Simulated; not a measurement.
Space group P-4m2 (No. 115). a = 3.881 Å, b = 3.881 Å, c = 10.481 Å, α = 90.00°, β = 90.00°, γ = 90.00°
```json
{"atom": "In", "site": "2g", "symmetry": "2mm.", "x": "0.5000", "y": "0.0000", "z": "0.8845"}
{"atom": "Sb", "site": "2f", "symmetry": "2mm.", "x": "0.5000", "y": "0.5000", "z": "0.3341"}
{"atom": "Sb", "site": "1d", "symmetry": "-4m2", "x": "0.0000", "y": "0.0000", "z": "0.5000"}
{"atom": "O", "site": "1a", "symmetry": "-4m2", "x": "0.0000", "y": "0.0000", "z": "0.0000"}
```

Equation of state of this In$_{2}$Sb$_{3}$O structure (not necessarily the ground state), with shape and atoms relaxed at each volume where symmetry leaves them free. It has no gap at any of these volumes. All numbers below come from DFT PBE, scalar-relativistic, plane waves, PAW.

Settings: cutoff 420 eV, Γ-centred mesh 8×8×4 on the computed 6-atom cell, Gaussian smearing of 0.10 eV; no spin polarisation.

```tsv
V (Å³/atom)	E − E(largest V) (meV/atom)	P (GPa)
24.736	3.57	3.60
25.525	-9.11	1.63
26.315	-12.92	0.00
27.104	-9.44	-1.34
27.894	0.00	-2.42
```

**Question.** Fit a third-order Birch–Murnaghan equation, E = E0 + (9V0B0/16)·[(x − 1)³B0' + (x − 1)²(6 − 4x)] with x = (V0/V)^(2/3), to E(V).

**Answer.** V0 = 26.31 Å³/atom, B0 = 49 GPa, B0' = 5.6.

Spin-orbit coupling is left out, which matters for the bands of heavy elements. Spin polarisation was left out, and a magnetic state may lie lower.

The cell was found from a proposed guess, not taken from experiment.

Run times: of two of the runs behind this (PBE cell relaxation; inputs of 6 atoms), the shorter needed 1.8 min of wall time and the longer 4.4 min, on one thread of Arm Neoverse V1. Launch command: `dft run input.yaml --threads 1 --pin off --max-ram 2560MiB --backend cpu --events-out ev --progress --plain --runs-dir out`. The hosts were shared with other jobs. The program was a development build.
